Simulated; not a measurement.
# How settings move the G0W0 gap of ScAlN2 (ordering on wurtzite)

ScAlN2 as one 4-atom ordering (P3m1) on the wurtzite lattice, relaxed with r2SCAN; one-shot G0W0 without spin-orbit coupling. Spin-unpolarised throughout. Whether this structure exists isn't addressed.

```yaml
crystal:
  lattice:
    - [3.32230, 0.00000, 0.00000]
    - [-1.66115, 2.87719, 0.00000]
    - [0.00000, 0.00000, 5.16664]
  atoms:
    - { symbol: Al, position: [0.33333, 0.66667, 0.99899] }
    - { symbol: Sc, position: [0.66667, 0.33333, 0.48570] }
    - { symbol: N, position: [0.33333, 0.66667, 0.36206] }
    - { symbol: N, position: [0.66667, 0.33333, 0.90325] }
```

Gaps are read over the mesh points alone. G0W0 here is at a finite number of bands, screening cutoff and k mesh, not at the basis limit.
```tsv
start	potentials	frequency model	mesh	empty bands	screening cutoff (eV)	Kohn-Sham gap (eV)	G0W0 gap (eV)	rough cost
PBE	PAW	contour deformation	6×6×4	185	140	3.21	4.15	9 core-minutes
PBE	PAW	contour deformation	6×6×4	341	210	3.21	4.22	40 core-minutes
HSE06	PAW	contour deformation	6×6×4	185	140	4.47	4.82	13 core-minutes
LDA	PAW	contour deformation	6×6×4	185	140	3.09	4.18	10 core-minutes
r2SCAN	PAW	contour deformation	6×6×4	185	140	3.61	4.43	10 core-minutes
PBE	PAW	Godby-Needs pole	6×6×4	185	140	3.21	4.10	12 core-minutes
PBE	PAW	contour deformation	6×6×4	80	80	3.21	3.96	120 core-seconds
PBE	norm-conserving	contour deformation	6×6×4	185	140	3.21	4.16	19 core-minutes
```

Over the mesh points the PBE gap of 3.21 eV becomes a quasiparticle gap of 4.22 eV (H to Γ), a change of +1.01 eV. Renormalisation factors Z lie between 0.73 and 0.80.

Raising bands and cutoff together moves the gap by +0.19 eV (80 to 140 eV), then +0.07 eV (140 to 210 eV); the last step is still large, so the basis limit isn't reached. Starting from HSE06 (4.47 eV against PBE's 3.21 eV) gives 4.82 eV, +0.67 eV from G0W0@PBE at the same screening cutoff. Starting from LDA (3.09 eV against PBE's 3.21 eV) gives 4.18 eV, +0.03 eV from G0W0@PBE at the same screening cutoff. Starting from r2SCAN (3.61 eV against PBE's 3.21 eV) gives 4.43 eV, +0.28 eV from G0W0@PBE at the same screening cutoff. The Godby-Needs plasmon pole differs from contour deformation by -0.05 eV. Norm-conserving potentials (wave cutoff 1240 eV against 420 eV) shift the quasiparticle gap by +0.01 eV and the PBE gap by 0.00 eV. r2SCAN runs take a wave cutoff of 500 eV.

Hardware for the timed runs behind this: 2 threads of Arm Neoverse V1. The hosts were shared, and the program was a development build.
